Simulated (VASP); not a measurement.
# BeTe in VASP: one cell, several levels of theory

BeTe (zincblende), under -0.5 % biaxial strain in the (111) plane, free along [111] is computed at one geometry. Runs: PBE, r2SCAN. The results are then set beside those of the unnamed code for the same cell.

Program: VASP 6.6.1. PAW datasets, plane waves. No spin polarisation and no zero-point or thermal motion.

## 1. The system as given

The cell comes from an earlier relaxation with r2SCAN in another program, then strained, with the atoms relaxed again.

It is trigonal, R3m (No. 160); a = 3.981 Å, c = 9.820 Å in the conventional setting, 22.46 Å³ an atom. Near Be stand 4 Te at 2.44–2.45 Å; near Te stand 4 Be at 2.44–2.45 Å.

Coordinates:

Space group R3m:H (No. 160). a = 3.981 Å, b = 3.981 Å, c = 9.820 Å, α = 90.00°, β = 90.00°, γ = 120.00°
```tsv
atom	site	symmetry	x	y	z
Be	3a	3m	0.6667	0.3333	0.3331
Te	3a	3m	0.6667	0.3333	0.0836
```

## 2. Single point with PBE

File INCAR:

```
ENCUT = 520.000000
SIGMA = 0.020000
EDIFF = 1.00e-07
GGA = PE
PREC = Accurate
IBRION = -1
ISIF = 2
ISMEAR = -1
NBANDS = 11
NELM = 120
NSW = 0
LASPH = .TRUE.
LCHARG = .FALSE.
LWAVE = .FALSE.
LREAL = .FALSE.
```

File KPOINTS:

```
KPOINTS created by Atomic Simulation Environment
0
Gamma
8 8 8
0 0 0
```

File KPOINTS_OPT:

```
special points
6
Reciprocal
0.0000000000 0.0000000000 0.0000000000 1
-0.5000000000 -0.5000000000 0.0000000000 1
-0.3750000000 -0.3750000000 0.2500000000 1
-0.3750000000 0.0000000000 0.3750000000 1
0.0000000000 0.0000000000 0.5000000000 1
-0.5000000000 -0.2500000000 0.2500000000 1
```

File POSCAR:

```
Be Te
 1.0000000000000000
     0.0132607153000000    2.8280240819000002    2.8280240819000002
     2.8280240819000002    0.0132607153000000    2.8280240819000002
     2.8280240819000002    2.8280240819000002    0.0132607153000000
 Be  Te
   1   1
Cartesian
  0.0014825449886122  0.0014825449886122  0.0014825449886122
  1.4158446747863880  1.4158446747863880  1.4158446747863878
```

Potentials: the recommended PBE PAW datasets, 8 valence electrons in the neutral cell.

The run is started by

```
> mpirun -np 1 vasp_std
```

Standard output, without the iteration lines:

```text
POSCAR found type information on POSCAR BeTe
 POSCAR found :  2 types and       2 ions
 LDA part: xc-table for (Slater+PW92), standard interpolation
 POSCAR, INCAR and KPOINTS ok, starting setup
 FFT: planning ... GRIDC
 FFT: planning ... GRID_SOFT
 FFT: planning ... GRID
 WAVECAR not read
 entering main loop
 Start KPOINTS_OPT (optional k-point list driver)
k-point batch [1-6\6]
```

OSZICAR:

```text
N       E                     dE             d eps       ncg     rms          rms(c)
DAV:   1     0.190381818573E+02    0.19038E+02   -0.32466E+03  1430   0.582E+02
DAV:   2    -0.663776975434E+01   -0.25676E+02   -0.24687E+02  1832   0.926E+01
DAV:   3    -0.773961760676E+01   -0.11018E+01   -0.11001E+01  1883   0.201E+01
DAV:   4    -0.775128101143E+01   -0.11663E-01   -0.11662E-01  1715   0.232E+00
DAV:   5    -0.775153548317E+01   -0.25447E-03   -0.25447E-03  1810   0.330E-01    0.409E+00
DAV:   6    -0.765155389319E+01    0.99982E-01   -0.11783E-01  1682   0.138E+00    0.246E+00
DAV:   7    -0.762154584735E+01    0.30008E-01   -0.99745E-02  1729   0.138E+00    0.471E-01
DAV:   8    -0.762222123860E+01   -0.67539E-03   -0.61355E-03  1622   0.450E-01    0.782E-02
DAV:   9    -0.762246874025E+01   -0.24750E-03   -0.32241E-04  1718   0.106E-01    0.310E-02
DAV:  10    -0.762253375548E+01   -0.65015E-04   -0.81481E-05  1591   0.467E-02    0.157E-02
DAV:  11    -0.762253561615E+01   -0.18607E-05   -0.23008E-06  1895   0.896E-03    0.113E-02
DAV:  12    -0.762253801545E+01   -0.23993E-05   -0.51723E-06  1541   0.131E-02    0.752E-03
DAV:  13    -0.762253809561E+01   -0.80166E-07   -0.37610E-08  1831   0.143E-03
   1 F= -.76225381E+01 E0= -.76225381E+01  d E =-.374472E-10
       N       E                     dE             ncg
DAV:   1     0.111378821771E+04   -0.12373E+04      132
DAV:   2     0.952560063422E+03   -0.16123E+03      153
DAV:   3     0.945969811104E+03   -0.65903E+01      189
DAV:   4     0.945905069732E+03   -0.64741E-01      162
DAV:   5     0.945903445277E+03   -0.16245E-02      167
DAV:   6     0.945903393574E+03   -0.51703E-04      188
DAV:   7     0.945903392895E+03   -0.67905E-06      175
DAV:   8     0.945903392869E+03   -0.25829E-07      143
```

The lines after F= are the extra pass for the points of KPOINTS_OPT, at fixed density; their E is not a total energy.

Parts of OUTCAR:

```text
k-points           NKPTS =     65   k-points in BZ     NKDIM =     65   number of bands    NBANDS=     11

   NELECT =       8.0000    total number of electrons

   dimension x,y,z NGX =    30 NGY =   30 NGZ =   30
   dimension x,y,z NGXF=    60 NGYF=   60 NGZF=   60

  energy-cutoff  :      520.00
  volume of cell :       44.92
      direct lattice vectors                 reciprocal lattice vectors
     0.013260715  2.828024082  2.828024082    -0.178050320  0.177219332  0.177219332
     2.828024082  0.013260715  2.828024082     0.177219332 -0.178050320  0.177219332
     2.828024082  2.828024082  0.013260715     0.177219332  0.177219332 -0.178050320

 k-points in reciprocal lattice and weights: KPOINTS created by Atomic Simulation Env
   0.00000000  0.00000000  0.00000000       0.002
   0.12500000  0.00000000 -0.00000000       0.012
   0.25000000  0.00000000 -0.00000000       0.012
   0.37500000  0.00000000  0.00000000       0.012
   0.50000000  0.00000000 -0.00000000       0.006
   0.12500000  0.12500000  0.00000000       0.012
   0.25000000  0.12500000  0.00000000       0.023
   0.37500000  0.12500000  0.00000000       0.023
[... 57 more k-points ...]

 E-fermi :   5.4150

 k-point     1 :       0.0000    0.0000    0.0000
  band No.  band energies     occupation
      1      -7.2272      2.00000
      2       4.9965      2.00000
      3       5.0502      2.00000
      4       5.0502      2.00000
      5       8.5846      0.00000
      6       8.6696      0.00000
      7       8.6696      0.00000
      8       8.8293      0.00000
      9      13.3413      0.00000
     10      15.2653      0.00000
     11      15.2653      0.00000

 k-point     2 :       0.1250    0.0000   -0.0000
  band No.  band energies     occupation
      1      -7.0800      2.00000
      2       3.7381      2.00000
      3       4.7708      2.00000
      4       4.8132      2.00000
      5       8.5458      0.00000
      6       8.9556      0.00000
      7       9.0114      0.00000
      8      10.1256      0.00000
      9      13.7704      0.00000
     10      14.3194      0.00000
     11      14.3559      0.00000

 k-point     3 :       0.2500    0.0000   -0.0000
  band No.  band energies     occupation
      1      -6.6740      2.00000
      2       1.7423      2.00000
      3       4.3385      2.00000
      4       4.3710      2.00000
      5       8.3176      0.00000
      6       9.4878      0.00000
      7       9.5352      0.00000
      8      12.0410      0.00000
      9      14.0129      0.00000
     10      14.0898      0.00000
     11      14.0994      0.00000

 k-point     4 :       0.3750    0.0000    0.0000
  band No.  band energies     occupation
      1      -6.1577      2.00000
      2       0.1644      2.00000
      3       4.0062      2.00000
      4       4.0307      2.00000
      5       8.1381      0.00000
      6       9.6274      0.00000
      7       9.6644      0.00000
      8      12.8752      0.00000
      9      14.7616      0.00000
     10      15.0633      0.00000
     11      15.1588      0.00000

 k-point     5 :       0.5000    0.0000   -0.0000
  band No.  band energies     occupation
      1      -5.8885      2.00000
      2      -0.4699      2.00000
      3       3.8869      2.00000
      4       3.9085      2.00000
      5       8.0742      0.00000
      6       9.5983      0.00000
      7       9.6335      0.00000
      8      12.8424      0.00000
      9      15.9424      0.00000
     10      16.4680      0.00000
     11      16.5924      0.00000

 k-point     6 :       0.1250    0.1250    0.0000
  band No.  band energies     occupation
      1      -7.0316      2.00000
      2       3.9352      2.00000
      3       4.3595      2.00000
      4       4.4012      2.00000
      5       8.2677      0.00000
      6       9.5685      0.00000
      7       9.6120      0.00000
      8       9.8247      0.00000
      9      13.1448      0.00000
     10      14.1913      0.00000
     11      15.5074      0.00000

 k-point     7 :       0.2500    0.1250    0.0000
  band No.  band energies     occupation
      1      -6.7110      2.00000
      2       2.3338      2.00000
      3       3.8768      2.00000
      4       4.0637      2.00000
      5       8.3772      0.00000
      6       9.5686      0.00000
      7      10.3175      0.00000
      8      10.8487      0.00000
      9      13.4198      0.00000
     10      14.8455      0.00000
     11      15.2286      0.00000

 k-point     8 :       0.3750    0.1250    0.0000
  band No.  band energies     occupation
      1      -6.2194      2.00000
      2       0.6920      2.00000
      3       3.5610      2.00000
      4       3.5967      2.00000
      5       8.5216      0.00000
      6       9.6747      0.00000
      7      10.5027      0.00000
      8      11.5469      0.00000
      9      14.7785      0.00000
     10      15.1558      0.00000
     11      15.8860      0.00000

 k-point     9 :       0.5000    0.1250   -0.0000
  band No.  band energies     occupation
      1      -5.8337      2.00000
      2      -0.2555      2.00000
      3       3.1569      2.00000
      4       3.5892      2.00000
      5       8.5362      0.00000
      6       9.6752      0.00000
      7      10.2645      0.00000
      8      12.8577      0.00000
      9      14.7565      0.00000
     10      16.4042      0.00000
     11      16.5827      0.00000

 k-point    10 :      -0.3750    0.1250    0.0000
  band No.  band energies     occupation
      1      -5.9244      2.00000
      2      -0.0485      2.00000
      3       2.9984      2.00000
      4       3.8551      2.00000
      5       8.6613      0.00000
      6       9.7901      0.00000
      7       9.9948      0.00000
      8      13.0152      0.00000
      9      14.6178      0.00000
     10      14.8662      0.00000
     11      16.6371      0.00000

 k-point    11 :      -0.2500    0.1250    0.0000
  band No.  band energies     occupation
      1      -6.3902      2.00000
      2       1.1807      2.00000
      3       3.1608      2.00000
      4       4.3116      2.00000
      5       8.8561      0.00000
      6       9.6337      0.00000
      7       9.9650      0.00000
      8      11.8099      0.00000
      9      13.3404      0.00000
     10      14.8412      0.00000
     11      16.0339      0.00000

[... the tables of k-points 12 to 65 left out ...]

  Total        0.2216970      0.2216970      0.2216970     -0.0675272     -0.0675272     -0.0675272
  in kB        7.9078135      7.9078135      7.9078135     -2.4086608     -2.4086608     -2.4086608
  external PRESSURE =       7.9078135 kB  Pullay stress =       0.0000000 kB

 POSITION                                       TOTAL-FORCE (eV/Angst)
 -----------------------------------------------------------------------------------
      0.00148      0.00148      0.00148         0.001417      0.001417      0.001417
      1.41584      1.41584      1.41584        -0.001417     -0.001417     -0.001417
 -----------------------------------------------------------------------------------
    total drift:                               -0.000036     -0.000036     -0.000036

  FREE ENERGIE OF THE ION-ELECTRON SYSTEM (eV)
  ---------------------------------------------------
  free  energy   TOTEN  =        -7.6225380956 eV

  energy  without entropy=       -7.6225380956  energy(sigma->0) =       -7.62253810
```

Hardware: 1 MPI rank of Intel Xeon Platinum 8488C, shared host.

The levels at the points of KPOINTS_OPT are read from vasprun.xml.

Levels at the named points, in eV from the top of band v (v: the last filled band by count, c: the next):

| point | v−1 | v | c | c+1 |
| --- | --- | --- | --- | --- |
| Γ | 0.00 | 0.00 | 3.53 | 3.62 |
| X | -2.67 | -2.61 | 1.97 | 2.66 |
| U | -3.87 | -2.21 | 2.72 | 5.19 |
| K | -3.86 | -2.26 | 2.67 | 5.29 |
| L | -1.16 | -1.14 | 3.02 | 4.55 |
| W | -3.68 | -3.20 | 5.26 | 5.50 |

PBE gives an indirect gap of 1.97 eV, from Γ to X; the least direct gap is 3.53 eV. Pressure: 0.79 GPa; the forces vanish within 0.01 eV/Å.

(Part 1 of 2 ends here.)

Wall times with 2 atoms in the input: PBE single point, 49 s; r2SCAN single point, 2.7 min. They ran on one MPI rank of Intel Xeon Platinum 8488C. The times give a sense of scale, and aren't a controlled comparison. The machines were shared with other jobs, which can slow a run.
